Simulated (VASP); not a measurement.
HfSiSe:

```xyz
6
Lattice="3.6628 0.0000 0.0000 0.0000 3.6628 0.0000 0.0000 0.0000 8.0560" Properties=species:S:1:pos:R:3 pbc="T T T"
Si    0.0000    0.0000    0.0000
Si    1.8314    1.8314    0.0000
Hf    0.0000    1.8314    2.2154
Hf    1.8314    0.0000    5.8406
Se    0.0000    1.8314    4.9706
Se    1.8314    0.0000    3.0855
```

The cell was built by a generator and needn't be a form met in nature.

* Program: VASP 6.6.1
* Task: relaxation of cell and atoms
* Functional: PBEsol
* Potentials or basis: VASP PAW PBE potentials, release 64 (Si, Hf_pv, Se)
* Cutoff: 600 eV
* k mesh: 5 × 5 × 3
* Occupations: fermi-dirac, width 0.1 eV
* Spin: no spin polarisation

At the start: pressure -3.6 GPa; volume 18.01 Å³/atom.

Question: How do energy, volume and symmetry change on relaxing?

Answer: Over 12 steps the energy falls by 57.3 meV/atom and the volume is 17.60 Å³/atom (-2.3 %); space group P4/nmm (No. 129, to 0.05 Å).

The path:
| step | energy change (eV) | largest force (eV/Å) | pressure (GPa) | volume (Å³) |
| --- | --- | --- | --- | --- |
| 1 | 0.0000 | 1.9198 | -3.56 | 108.08 |
| 2 | -0.2473 | 0.5358 | 4.27 | 101.94 |
| 3 | -0.2488 | 0.6530 | 3.63 | 102.34 |
| 4 | -0.3291 | 0.2473 | -0.51 | 105.76 |
| 5 | -0.3302 | 0.1614 | -0.12 | 105.39 |
| 6 | -0.3412 | 0.0985 | -0.24 | 105.48 |
| 7 | -0.3412 | 0.1154 | -0.24 | 105.49 |
| 8 | -0.3423 | 0.0574 | 0.34 | 105.11 |
| 9 | -0.3423 | 0.0575 | 0.34 | 105.11 |
| 10 | -0.3432 | 0.0278 | 0.14 | 105.34 |
| 11 | -0.3434 | 0.0323 | 0.02 | 105.48 |
| 12 | -0.3435 | 0.0090 | -0.07 | 105.58 |

Final structure:
```
CELL_PARAMETERS angstrom
3.57481 0.00000 0.00000
0.00000 3.57481 0.00000
0.00000 0.00000 8.26146
ATOMIC_POSITIONS crystal
Si 0.00000 0.00000 0.00000
Si 0.50000 0.50000 0.00000
Hf 0.00000 0.50000 0.25539
Hf 0.50000 0.00000 0.74461
Se 0.00000 0.50000 0.61957
Se 0.50000 0.00000 0.38043
```

Caveat: the PAW data sets were made with another functional, which shifts forces and pressure a little.

The PBEsol cell relaxation behind this (6 atoms in its input) took 4 min (wall time) on one MPI rank of Intel Xeon Platinum 8488C (Sapphire Rapids). Command: `mpirun -np 1 vasp_std > vasp.out`. The host was shared, so the time is rough.
